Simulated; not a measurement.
input.yaml

```yaml
crystal:
  lattice:
    - [4.057189061, 0.0, 0.0]
    - [-2.0285945305, 3.5136287948, 0.0]
    - [0.0, 0.0, 2.459962303]
  atoms:
    - { symbol: Ni, position: [0.0, 1.0, 0.0], spin: 0.643 }
    - { symbol: Ni, position: [0.3333333333, 0.6666666667, 0.5], spin: 0.69 }
    - { symbol: Ni, position: [0.6666666667, 0.3333333333, 0.5], spin: 0.69 }
hamiltonian:
  xc: blyp
  pseudopotentials:
    kind: paw
    paw:
      Ni: "pseudopotentials/Ni.paw"
basis:
  ecutwfc: 420
  fft_grid_basis: typed
kpoints:
  mp_grid: { grid: [12, 12, 17], shift: [0, 0, 0] }
magnetization:
  spin_polarized: true
scf:
  occupations: { method: fermi_dirac, width: 0.05 }
```

Terminal output

```
Engine: dft, x86_64-unknown-linux-gnu
Pseudopotentials: kind: paw
Pseudopotential: Ni, paw, valence charge 18, recommended cutoff 420 eV (normal) 
Functional definition: BLYP
  parameter beta = 0.0042
  parameter a = 0.04918
  parameter b = 0.132
  parameter c = 0.2533
  parameter d = 0.349
  exchange = b88_x(beta = beta)
  correlation = lyp_c(a = a, b = b, c = c, d = d)
Crystal: 3 atoms, lattice volume = 35.068 Å³
Basis set: ecut = 420 eV, 681 PW (Γ), exchange–correlation on 60×60×36 points (8 copies of the dense FFT grid, shifted against one another)
Bands: 34, of which v1, the nominal top of the filled ones, is band 27 counted from 1 (26 counted from 0)
Symmetry: 24 space group operations
Space group: P6/mmm (ITA 191), of the structure as read, at distance tolerance 3.3e-5 Å
Magnetic group: BNS 191.233 (UNI 1463), of the structure as read, at distance tolerance 3.3e-5 Å
k-points: 171 of 2448
Non-local potential: Ni, projectors of the file, l = 0: 3, l = 1: 2, l = 2: 3, l = 3: 1
PAW form: soft (Blöchl's): semilocal exchange-correlation on the pseudo side does not see the compensation charge
PAW frozen core: Ni, regenerated for the run's functional, and the local potential with it (the file was generated under x = pbe(κ = 0.804, μ = 0.2195149727645171), c = pbe(β = 0.06672455060314922))
PAW one-centre angular grid: Ni, 590 points (default); XC on 64 Gauss nodes
Initial density: superposition of atomic densities (chi_scale 0.1, normalization cell)
Starting moments: Σ|m| = 2.023 μB on 3 of 3 sites
Initial wavefunctions: pseudopotential atomic-orbital guess
Functional: x = b88, c = lyp
iter 1 solved again at ethr=7.16e-4 eV; its pass at ethr=3.10e-3 eV (dr2=3.87e-1 eV) is discarded
SCF iter   1: F=—  HF=-17541.208531 eV  |F-HF|=—  |Δ(HF+E_count)|=         —  Δρ=6.17e-2 (↑2.25e-2 ↓6.17e-2)  dr2=3.87e-1  dr2_m=5.34e-1  M=2.454 μB ∫|m|=2.594 μB  β_m=0.30  ethr=7.16e-4  ⟨swp⟩=1.0  Hψ=52538  notcnv=0
Mixer restart at iter 1: flushing history
SCF iter   2: F=—  HF=-17541.823113 eV  |F-HF|=—  |Δ(HF+E_count)|=   6.15e-1  Δρ=3.35e-2 (↑3.35e-2 ↓1.43e-2)  dr2=1.04e-1  dr2_m=1.50e-1  M=2.278 μB ∫|m|=2.446 μB  β_m=0.36  ethr=7.16e-4  ⟨swp⟩=2.1  Hψ=18225  notcnv=0
SCF iter   3: F=—  HF=-17543.046593 eV  |F-HF|=—  |Δ(HF+E_count)|=    1.22e0  Δρ=1.80e-2 (↑1.80e-2 ↓7.67e-3)  dr2=5.38e-2  dr2_m=3.47e-2  M=2.187 μB ∫|m|=2.378 μB  β_m=0.60  ethr=1.93e-4  ⟨swp⟩=2.6  Hψ=21699  notcnv=0  defer=262
SCF iter   4: F=—  HF=-17544.338766 eV  |F-HF|=—  |Δ(HF+E_count)|=    1.29e0  Δρ=2.38e-2 (↑1.04e-2 ↓2.38e-2)  dr2=2.48e-1  dr2_m=1.85e-2  M=1.972 μB ∫|m|=2.204 μB  β_m=0.80  ethr=9.97e-5  ⟨swp⟩=2.4  Hψ=20064  notcnv=0  defer=310
SCF iter   5: F=—  HF=-17544.619433 eV  |F-HF|=—  |Δ(HF+E_count)|=   2.81e-1  Δρ=5.66e-2 (↑1.70e-2 ↓5.66e-2)  dr2=1.47e0  dr2_m=1.30e-1  M=1.899 μB ∫|m|=2.130 μB  β_m=0.27  ethr=9.97e-5  ⟨swp⟩=3.1  Hψ=25823  notcnv=0  defer=341  recentre
SCF iter   6: F=—  HF=-17544.404392 eV  |F-HF|=—  |Δ(HF+E_count)|=   2.15e-1  Δρ=2.82e-3 (↑1.62e-3 ↓2.82e-3)  dr2=2.36e-3  dr2_m=6.40e-4  M=1.979 μB ∫|m|=2.206 μB  β_m=0.66  ethr=9.97e-5  ⟨swp⟩=3.0  Hψ=25500  notcnv=0  defer=365
SCF iter   7: F=—  HF=-17544.533221 eV  |F-HF|=—  |Δ(HF+E_count)|=   1.29e-1  Δρ=1.27e-3 (↑4.90e-4 ↓1.27e-3)  dr2=5.09e-4  dr2_m=1.34e-4  M=1.890 μB ∫|m|=2.125 μB  β_m=0.80  ethr=4.38e-6  ⟨swp⟩=2.0  Hψ=22569  notcnv=0  defer=366
SCF iter   8: F=—  HF=-17544.535017 eV  |F-HF|=—  |Δ(HF+E_count)|=   1.80e-3  Δρ=1.33e-3 (↑2.90e-4 ↓1.33e-3)  dr2=5.82e-4  dr2_m=1.03e-4  M=1.883 μB ∫|m|=2.117 μB  β_m=0.89  ethr=9.43e-7  ⟨swp⟩=2.0  Hψ=16523  notcnv=0  defer=366
SCF iter   9: F=—  HF=-17544.535379 eV  |F-HF|=—  |Δ(HF+E_count)|=   3.61e-4  Δρ=2.31e-4 (↑6.42e-5 ↓2.31e-4)  dr2=1.60e-5  dr2_m=2.97e-6  M=1.878 μB ∫|m|=2.112 μB  β_m=0.85  ethr=9.43e-7  ⟨swp⟩=2.0  Hψ=16280  notcnv=0  defer=366
SCF iter  10: F=—  HF=-17544.535383 eV  |F-HF|=—  |Δ(HF+E_count)|=   4.09e-6  Δρ=2.75e-5 (↑6.46e-6 ↓2.75e-5)  dr2=1.37e-7  dr2_m=8.09e-8  M=1.878 μB ∫|m|=2.112 μB  β_m=0.93  ethr=2.96e-8  ⟨swp⟩=2.1  Hψ=17541  notcnv=0  defer=366
SCF iter  11: F=—  HF=-17544.535383 eV  |F-HF|=—  |Δ(HF+E_count)|=   4.33e-9  Δρ=1.01e-5 (↑4.80e-6 ↓1.01e-5)  dr2=2.65e-8  dr2_m=1.07e-8  M=1.878 μB ∫|m|=2.112 μB  β_m=0.90  ethr=2.54e-10  ⟨swp⟩=2.1  Hψ=20093  notcnv=0  defer=366
SCF iter  12: F=-17544.535383 eV  HF=-17544.535383 eV  |F-HF|=3.84e-9  |Δ(HF+E_count)|=   1.12e-8  Δρ=2.98e-6 (↑1.60e-6 ↓2.98e-6)  dr2=4.36e-9  dr2_m=2.24e-10  M=1.878 μB ∫|m|=2.112 μB  ethr=4.91e-11  ⟨swp⟩=1.4  Hψ=30238  notcnv=0
SCF 1 converged in 12 iterations: F = -17544.535383 eV  dr2 = 4.36e-9
SCF converged after 12 iterations
Magnetization: 1.8780 μB (27.9390 up, 26.0610 down)
Absolute magnetization: 2.1136 μB (∫|ρ↑−ρ↓|, with the PAW one-centre terms)
Spin contamination: 0.0209 ħ² per cell (⟨S²⟩ above its minimum at these occupations)
Per-site moments (μB) at R_I (Å): [(0.6307385496306522, 1.0147344499875002), (0.6784943571139557, 0.9662479185675704), (0.678494357113956, 0.9662479185675704)]
Free energy (F): -17544.535383 eV
Harris-Foulkes:  -17544.535383 eV  (|F-HF|=3.84e-9)
Internal energy: -17544.481377 eV  (E = F + TS)
E sigma→0 (E₀):  -17544.508380 eV
Entropy (-TS):   -0.054006 eV (-18.002 meV/atom)
Fermi energy:    17.002932 eV
--- Per-component energies (eV) ---
  E_band       = -901.580121
  E_kinetic    = 847.604003
  E_local      = -10699.622060  (includes V_loc(G=0)·N_el)
  E_nonlocal   = 1898.272145
  E_hartree    = 4476.089632
  E_xc         = -248.091257
  E_vxc        = -319.173928  (∫ρ·V_xc dr)
  E_paw        = -4926.674431  (= ΣΔE_a)
  E_vpaw       = -1580.834008  (= ΣTr[D̂ρ^β])
  E_aug_tail   = 0.001277  (compensation charges beyond the density's cutoff)
  E_ewald      = -8892.072197
  E_core_change = 0.011512  (= ΣΔE_core)
  E_smearing   = -0.054006  (= −TS)
  E_closure    = -0.000000  (closes the sum)
  Σ components = -17544.535383   (vs F -17544.535383, Δ=0.00e0)
```

Command:

```sh
dft run input.yaml --threads 2 --pin off --max-ram 5120MiB --backend cpu --events-out ev --progress --plain --runs-dir out
```

On 2 threads of Intel(R) Xeon(R) Platinum 8375C CPU @ 2.90GHz (Ice Lake) (shared host) this took about 18 s of wall time and 34 s of CPU time.
